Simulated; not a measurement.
**Notes on TiCoSn**

```
Ti Co Sn
1.0
     0.03258    3.08290    3.09552
     3.03511    0.09019    3.03791
     3.04220    3.03239    0.08309
Ti Co Sn
1 1 1
Direct
  0.28120 0.23873 0.30244
  0.01883 0.02200 0.93006
  0.52711 0.50479 0.49749
```

Single point with PBE, no spin polarisation. Cutoff 420 eV, PAW datasets, 5×5×5 (shifted by 0.5, 0.5, 0 steps) k mesh, fermi-dirac filling (width 0.1 eV).

Electronic structure: It is a metal, with about 3.4 states/eV a cell as the mean within 0.25 eV of the Fermi level, mostly Co d (40 %), Ti d (38 %) and Sn p (13 %).
Forces: The largest is on Ti1: 2.55 eV/Å, components (-0.78, -2.29, 0.82). It makes 146° with the line to a nearest neighbour, Co2 at 2.17 Å, pointing away from it.
Formation energy: 0.47 eV an atom against the elements' usual phases (free molecules for gases, crystals otherwise, with no correction for O₂ or N₂), so at this geometry it isn't bound against them. Relaxing would lower it.
Charges: Bader charges in e: Ti +0.98, Co -0.57, Sn -0.41. In the mean Ti gives up most and Co takes most.
Stress: The pressure is 8.9 GPa (compression positive), so with the atoms held at these fractions the cell would first expand; the forces are large, so a full relaxation may end otherwise. The principal stresses 3.1, 8.0, 15.5 GPa differ, so its shape would change too.

Origin: a strained cell with displaced atoms, so it need not be a known compound. Caveats: no spin polarisation, so a magnetic state may lie lower; the k mesh is coarse if the cell is a metal; atoms or cell far from equilibrium.

The run behind this (3 atoms in its input) took 33 s (wall time) on 2 threads (processor not recorded). The program was a development build.
